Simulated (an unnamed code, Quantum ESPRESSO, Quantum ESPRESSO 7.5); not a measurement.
# Ballistic transmission: Nb chain with a N atom on top of one atom

Wanted: the transmission near the Fermi level and the conductance of this junction: Nb chain with a N atom on top of one atom.

Calculated with Quantum ESPRESSO 7.5; plane-wave DFT, PBEsol, GBRV ultrasoft pseudopotentials (cross-check by the unnamed code with PAW datasets).

## 1. Set-up

The cell holds 16 atoms: 15 Nb and 1 N. Its edges and angles: a = 7.500 Å, b = 7.500 Å, c = 35.250 Å, α = 90.0°, β = 90.0°, γ = 90.0°. Regions: left lead, 7 atoms (7 Nb); channel, 2 atoms (1 Nb and 1 N); right lead, 7 atoms (7 Nb). Vacuum lies along a and b. The structure is stacked along c, and the current runs across the ab planes.

## 2. Self-consistent run

One periodic cell holds a stretch of lead, the junction and more lead; the atoms stay as built.

scf.in

```
&control
  prefix = 'scf'
  outdir = './out'
  pseudo_dir = './pseudo'
  calculation = 'scf'
  tprnfor = .true.
/
&system
  ibrav = 0
  nat = 16
  ntyp = 2
  ecutwfc = 34
  ecutrho = 170
  occupations = 'smearing'
  smearing = 'mv'
  degauss = 0.01
/
&electrons
  conv_thr = 1e-07
  mixing_beta = 0.25
  electron_maxstep = 120
  mixing_mode = 'local-TF'
/
ATOMIC_SPECIES
  Nb  92.9064  nb_pbesol_v1.uspp.F.UPF
  N   14.0070  n_pbesol_v1.2.uspp.F.UPF
CELL_PARAMETERS angstrom
  7.50000000000000 0.00000000000000 0.00000000000000
  0.00000000000000 7.50000000000000 0.00000000000000
  0.00000000000000 0.00000000000000 35.25000000000000
ATOMIC_POSITIONS crystal
  Nb  0.500000000000 0.500000000000 0.000000000000
  Nb  0.500000000000 0.500000000000 0.066666666667
  Nb  0.500000000000 0.500000000000 0.133333333333
  Nb  0.500000000000 0.500000000000 0.200000000000
  Nb  0.500000000000 0.500000000000 0.266666666667
  Nb  0.500000000000 0.500000000000 0.333333333333
  Nb  0.500000000000 0.500000000000 0.400000000000
  Nb  0.500000000000 0.500000000000 0.466666666667
  N   0.714053333000 0.500000000000 0.466666666667
  Nb  0.500000000000 0.500000000000 0.533333333333
  Nb  0.500000000000 0.500000000000 0.600000000000
  Nb  0.500000000000 0.500000000000 0.666666666667
  Nb  0.500000000000 0.500000000000 0.733333333333
  Nb  0.500000000000 0.500000000000 0.800000000000
  Nb  0.500000000000 0.500000000000 0.866666666667
  Nb  0.500000000000 0.500000000000 0.933333333333
K_POINTS automatic
  1 1 3 0 0 0
```

Started as:

```console
> OMP_NUM_THREADS=1 mpirun -n 4 pw.x -nk 1 -in scf.in > scf.out
```

What it wrote:

```text
Program PWSCF v.7.5 starts
[citation notice left out]

     Parallel version (MPI & OpenMP), running on       4 processor cores
     Number of MPI processes:                 4
     Threads/MPI process:                     1

     MPI processes distributed on     1 nodes
[...]
Current dimensions of program PWSCF are:
     Max number of different atomic species (ntypx) = 10
     Max number of k-points (npk) =  40000
     Max angular momentum in pseudopotentials (lmaxx) =  4
     Message from routine setup:
     using ibrav=0 with symmetry is DISCOURAGED, use correct ibrav instead

     R & G space division:  proc/nbgrp/npool/nimage =       4
     Subspace diagonalization in iterative solution of the eigenvalue problem:
     a serial algorithm will be used

     Parallelization info
     --------------------
     sticks:   dense  smooth     PW     G-vecs:    dense   smooth      PW
     Min         677     544    138               125205    89602   11398
     Max         678     545    139               125230    89619   11409
     Sum        2709    2177    553               500849   358439   45613

     Using Slab Decomposition

     bravais-lattice index     =            0
     lattice parameter (alat)  =      14.1729  a.u.
     unit-cell volume          =   13380.6820 (a.u.)^3
     number of atoms/cell      =           16
     number of atomic types    =            2
     number of electrons       =       200.00
     number of Kohn-Sham states=          120
     kinetic-energy cutoff     =      34.0000  Ry
     charge density cutoff     =     170.0000  Ry
     scf convergence threshold =      1.0E-07
     mixing beta               =       0.2500
     number of iterations used =            8  local-TF  mixing
     Exchange-correlation= SLA  PW   PSX  PSC
                           (   1   4  10   8   0   0   0)

     celldm(1)=  14.172946  celldm(2)=   0.000000  celldm(3)=   0.000000
     celldm(4)=   0.000000  celldm(5)=   0.000000  celldm(6)=   0.000000

     crystal axes: (cart. coord. in units of alat)
               a(1) = (   1.000000   0.000000   0.000000 )
               a(2) = (   0.000000   1.000000   0.000000 )
               a(3) = (   0.000000   0.000000   4.700000 )

     reciprocal axes: (cart. coord. in units 2 pi/alat)
               b(1) = (  1.000000  0.000000  0.000000 )
               b(2) = (  0.000000  1.000000  0.000000 )
               b(3) = (  0.000000  0.000000  0.212766 )

     PseudoPot. # 1 for Nb read from file:
     ./pseudo/nb_pbesol_v1.uspp.F.UPF
     Pseudo is Ultrasoft + core correction, Zval = 13.0
     Generated by new atomic code, or converted to UPF format
     Using radial grid of  887 points,  6 beta functions with:
                l(1) =   0
                l(2) =   0
                l(3) =   1
                l(4) =   1
                l(5) =   2
                l(6) =   2
     Q(r) pseudized with  6 coefficients,  rinner =    1.000   1.000   1.000
                                                       1.000   1.000

     PseudoPot. # 2 for N  read from file:
     ./pseudo/n_pbesol_v1.2.uspp.F.UPF
     Pseudo is Ultrasoft + core correction, Zval =  5.0
     Generated by new atomic code, or converted to UPF format
     Using radial grid of  729 points,  4 beta functions with:
                l(1) =   0
                l(2) =   0
                l(3) =   1
                l(4) =   1
     Q(r) pseudized with  8 coefficients,  rinner =    0.900   0.900   0.900

     atomic species   valence    mass     pseudopotential
     Nb               13.00    92.90640     Nb( 1.00)
     N                 5.00    14.00700     N ( 1.00)

      2 Sym. Ops. (no inversion) found

   Cartesian axes

     site n.     atom                  positions (alat units)
         1        Nb     tau(   1) = (   0.5000000   0.5000000   0.0000000  )
         2        Nb     tau(   2) = (   0.5000000   0.5000000   0.3133333  )
         3        Nb     tau(   3) = (   0.5000000   0.5000000   0.6266667  )
         4        Nb     tau(   4) = (   0.5000000   0.5000000   0.9400000  )
         5        Nb     tau(   5) = (   0.5000000   0.5000000   1.2533333  )
         6        Nb     tau(   6) = (   0.5000000   0.5000000   1.5666667  )
         7        Nb     tau(   7) = (   0.5000000   0.5000000   1.8800000  )
         8        Nb     tau(   8) = (   0.5000000   0.5000000   2.1933333  )
         9        N      tau(   9) = (   0.7140533   0.5000000   2.1933333  )
        10        Nb     tau(  10) = (   0.5000000   0.5000000   2.5066667  )
        11        Nb     tau(  11) = (   0.5000000   0.5000000   2.8200000  )
        12        Nb     tau(  12) = (   0.5000000   0.5000000   3.1333333  )
        13        Nb     tau(  13) = (   0.5000000   0.5000000   3.4466667  )
        14        Nb     tau(  14) = (   0.5000000   0.5000000   3.7600000  )
        15        Nb     tau(  15) = (   0.5000000   0.5000000   4.0733333  )
        16        Nb     tau(  16) = (   0.5000000   0.5000000   4.3866667  )

     number of k points=     2  Marzari-Vanderbilt smearing, width (Ry)=  0.0100
                       cart. coord. in units 2pi/alat
        k(    1) = (   0.0000000   0.0000000   0.0000000), wk =   0.6666667
        k(    2) = (   0.0000000   0.0000000   0.0709220), wk =   1.3333333

     Dense  grid:   500849 G-vectors     FFT dimensions: (  60,  60, 288)

     Smooth grid:   358439 G-vectors     FFT dimensions: (  54,  54, 250)

     Estimated max dynamical RAM per process >     623.05 MB

     Estimated total dynamical RAM >       2.43 GB

     Check: negative core charge=   -0.000002

     Initial potential from superposition of free atoms

     starting charge     199.9627, renormalised to     200.0000

     negative rho (up, down):  1.134E-02 0.000E+00
     Starting wfcs are  199 randomized atomic wfcs

     total cpu time spent up to now is        4.7 secs

     per-process dynamical memory:   165.9 Mb

     Self-consistent Calculation

     iteration #  1     ecut=    34.00 Ry     beta= 0.25
     Davidson diagonalization with overlap
     ethr =  1.00E-02,  avg # of iterations =  2.0

     negative rho (up, down):  8.366E-03 0.000E+00

     total cpu time spent up to now is       13.0 secs

     total energy              =   -1784.16911142 Ry
     estimated scf accuracy    <       3.28331880 Ry

     iteration #  2     ecut=    34.00 Ry     beta= 0.25
[...]
negative rho (up, down):  4.772E-03 0.000E+00

[...]
total energy              =   -1783.86241665 Ry
     estimated scf accuracy    <       2.22308898 Ry

[...]
total energy              =   -1783.79146541 Ry
     estimated scf accuracy    <       0.00132081 Ry

     iteration # 12     ecut=    34.00 Ry     beta= 0.25
[...]
negative rho (up, down):  6.988E-03 0.000E+00

[...]
total energy              =   -1783.79155317 Ry
     estimated scf accuracy    <       0.00029822 Ry

     iteration # 13     ecut=    34.00 Ry     beta= 0.25
[...]
negative rho (up, down):  7.489E-03 0.000E+00

[...]
total energy              =   -1783.79158347 Ry
     estimated scf accuracy    <       0.00009993 Ry

     iteration # 14     ecut=    34.00 Ry     beta= 0.25
[...]
negative rho (up, down):  8.140E-03 0.000E+00

[...]
total energy              =   -1783.79159928 Ry
     estimated scf accuracy    <       0.00004040 Ry

     iteration # 15     ecut=    34.00 Ry     beta= 0.25
[...]
negative rho (up, down):  8.957E-03 0.000E+00

[...]
total energy              =   -1783.79160996 Ry
     estimated scf accuracy    <       0.00002074 Ry

     iteration # 16     ecut=    34.00 Ry     beta= 0.25
[...]
negative rho (up, down):  9.456E-03 0.000E+00

[...]
total energy              =   -1783.79161336 Ry
     estimated scf accuracy    <       0.00000774 Ry

     iteration # 17     ecut=    34.00 Ry     beta= 0.25
[...]
negative rho (up, down):  9.647E-03 0.000E+00

[...]
total energy              =   -1783.79161373 Ry
     estimated scf accuracy    <       0.00000497 Ry

     iteration # 18     ecut=    34.00 Ry     beta= 0.25
[...]
negative rho (up, down):  9.767E-03 0.000E+00

[...]
total energy              =   -1783.79161388 Ry
     estimated scf accuracy    <       0.00000328 Ry

     iteration # 19     ecut=    34.00 Ry     beta= 0.25
[...]
negative rho (up, down):  9.766E-03 0.000E+00

[...]
total energy              =   -1783.79161390 Ry
     estimated scf accuracy    <       0.00000100 Ry

     iteration # 20     ecut=    34.00 Ry     beta= 0.25
[...]
negative rho (up, down):  9.813E-03 0.000E+00

[...]
total energy              =   -1783.79161397 Ry
     estimated scf accuracy    <       0.00000056 Ry

     iteration # 21     ecut=    34.00 Ry     beta= 0.25
[...]
negative rho (up, down):  9.804E-03 0.000E+00

[...]
total energy              =   -1783.79161400 Ry
     estimated scf accuracy    <       0.00000018 Ry

     iteration # 22     ecut=    34.00 Ry     beta= 0.25
[...]
negative rho (up, down):  9.776E-03 0.000E+00

[...]
total energy              =   -1783.79161402 Ry
     estimated scf accuracy    <       0.00000011 Ry

     iteration # 23     ecut=    34.00 Ry     beta= 0.25
[...]
negative rho (up, down):  9.741E-03 0.000E+00

[...]
End of self-consistent calculation

          k = 0.0000 0.0000 0.0000 ( 44827 PWs)   bands (ev):

   -56.2722 -56.2253 -56.2009 -56.1572 -56.1055 -56.0189 -55.9436 -55.8515
   -55.7737 -55.6786 -55.6011 -55.5317 -55.4965 -55.4677 -55.2274 -33.9142
   -33.9041 -33.6105 -33.6072 -33.0721 -33.0183 -32.6562 -32.4169 -32.3626
   -32.3394 -32.3343 -32.3084 -32.2962 -32.2811 -32.2665 -32.2608 -32.2444
   -32.2210 -32.2179 -32.1696 -32.1505 -32.0951 -32.0903 -32.0337 -32.0260
   -31.9681 -31.9628 -31.8996 -31.8960 -31.8309 -31.8286 -31.7818 -31.7794
   -31.7540 -31.7518 -31.7428 -31.7349 -31.4855 -31.3943 -31.2752 -30.6777
   -30.6321 -30.1001 -30.0818 -29.8831 -13.1289  -5.4619  -4.4277  -4.3412
    -4.0625  -3.9055  -3.6292  -3.6220  -3.6202  -3.4589  -3.3829  -3.2571
    -3.2501  -3.2300  -2.8633  -2.7004  -2.6193  -2.5652  -2.5554  -2.5370
    -2.5269  -2.4626  -2.3540  -2.1648  -2.0195  -1.9812  -1.6096  -1.6088
    -1.6008  -1.5724  -1.5243  -1.4815  -1.4704  -1.4600  -1.4137  -1.3442
    -1.3080  -1.2619  -1.2039  -1.1176  -1.0749  -1.0422  -0.9207  -0.9043
    -0.8815  -0.8623  -0.8099  -0.7597  -0.6612  -0.6465  -0.5161  -0.4768
    -0.4701  -0.4686  -0.4386  -0.2379  -0.1851  -0.0902   0.0376   0.1147

          k = 0.0000 0.0000 0.0709 ( 44812 PWs)   bands (ev):

   -56.2721 -56.2270 -56.1964 -56.1630 -56.1002 -56.0244 -55.9372 -55.8582
   -55.7675 -55.6839 -55.5962 -55.5366 -55.4930 -55.4688 -55.2274 -33.9436
   -33.8411 -33.7406 -33.4481 -33.2589 -32.8130 -32.6562 -32.5531 -32.4160
   -32.3626 -32.3345 -32.3072 -32.2950 -32.2893 -32.2684 -32.2571 -32.2305
   -32.2192 -32.1649 -32.1527 -32.0992 -32.0874 -32.0311 -32.0291 -32.0097
   -31.9655 -31.9650 -31.9013 -31.8944 -31.8298 -31.8296 -31.7807 -31.7807
   -31.7551 -31.7507 -31.7425 -31.7353 -31.7175 -31.2752 -31.1664 -30.8962
   -30.4352 -30.2446 -29.9774 -29.9063 -13.1289  -5.4619  -4.3992  -4.3412
    -4.1907  -3.7294  -3.6626  -3.6225  -3.5385  -3.4839  -3.4155  -3.3781
    -3.2093  -3.0541  -3.0477  -2.9003  -2.8193  -2.5525  -2.4941  -2.4730
    -2.3244  -2.2536  -2.2080  -2.1238  -2.0670  -1.9437  -1.9294  -1.7360
    -1.5596  -1.5292  -1.5144  -1.4715  -1.4557  -1.4103  -1.3752  -1.3180
    -1.3033  -1.2415  -1.2349  -1.1850  -1.1607  -1.0709  -1.0586  -0.9944
    -0.8879  -0.8823  -0.8437  -0.7130  -0.6611  -0.6264  -0.4783  -0.4319
    -0.3744  -0.2464  -0.1990  -0.1926  -0.1843  -0.1546   0.0007   0.1030

     the Fermi energy is    -1.1487 ev

!    total energy              =   -1783.79161402 Ry
     estimated scf accuracy    <       0.00000003 Ry
     smearing contrib. (-TS)   =       0.00296416 Ry
     internal energy E=F+TS    =   -1783.79457818 Ry

     The total energy is F=E-TS. E is the sum of the following terms:
     one-electron contribution =   -2378.86577227 Ry
     hartree contribution      =    1155.27591569 Ry
     xc contribution           =    -277.13622309 Ry
     ewald contribution        =    -283.06849850 Ry

     convergence has been achieved in  23 iterations

     negative rho (up, down):  9.741E-03 0.000E+00

     Forces acting on atoms (cartesian axes, Ry/au):

     atom    1 type  1   force =     0.00052088    0.00000000   -0.00881384
     atom    2 type  1   force =    -0.00060128    0.00000000    0.01064501
     atom    3 type  1   force =     0.00143083    0.00000000   -0.01411821
     atom    4 type  1   force =    -0.00149900    0.00000000    0.01677253
     atom    5 type  1   force =     0.00205731    0.00000000   -0.01884815
     atom    6 type  1   force =    -0.00382530    0.00000000    0.03885237
     atom    7 type  1   force =     0.02382313    0.00000000   -0.12360839
     atom    8 type  1   force =    -0.29255323    0.00000000    0.00003150
     atom    9 type  2   force =     0.24870902    0.00000000    0.00000326
     atom   10 type  1   force =     0.02384409    0.00000000    0.12373193
     atom   11 type  1   force =    -0.00380067    0.00000000   -0.03899472
     atom   12 type  1   force =     0.00205867    0.00000000    0.01864608
     atom   13 type  1   force =    -0.00150492    0.00000000   -0.01663660
     atom   14 type  1   force =     0.00143057    0.00000000    0.01424950
     atom   15 type  1   force =    -0.00061236    0.00000000   -0.01049331
     atom   16 type  1   force =     0.00052228    0.00000000    0.00858104

     Total force =     0.429283     Total SCF correction =     0.000393

[...]
=------------------------------------------------------------------------------=
   JOB DONE.
=------------------------------------------------------------------------------=
```

Run time: 3.3 min. Hardware: 4 MPI ranks of Arm Neoverse V2, shared host; peak memory 2.4 GiB; 13 min of CPU time.

Numbers from this step:

```
free energy  : -24269.7213 eV
Fermi energy : -1.149 eV
```

The program's own clock; routines nest. Time by routine:

```
     routine  wall time (s)  calls
       PWSCF          198.4      1
   electrons          191.6      1
     c_bands          135.2     23
     cegterg          132.7     46
       h_psi          78.31    257
        fftw           59.7  30192
    vloc_psi          52.46    257
    sum_band          29.59     23
      calbec          19.11    311
     mix_rho          13.63     23
h_psi:calbec          12.66    257
  add_vuspsi          12.52    257
       s_psi          12.49    257
        newd          11.48     24
```

The run needed 23 iterations to bring the estimated error under 1e-07 Ry; the largest force on any atom, held or free, is 7.52 eV/Å.

[end of part 1 of 4]

[Logs are printed without paths, hosts, clocks, repeated set-up lines and the standing remarks that a program may print on its own settings, such as how far it seeks lower states.]

[Hosts, paths, dates, database ids (printed as entryN), source tags and the programs' standing remarks are cut or masked in the printed files.]

[Maps of the electrostatic potential energy from the unnamed code leave out the sawtooth potential of an applied field or a dipole correction, so their vacuum need not be flat; planar profiles and work functions include it.]
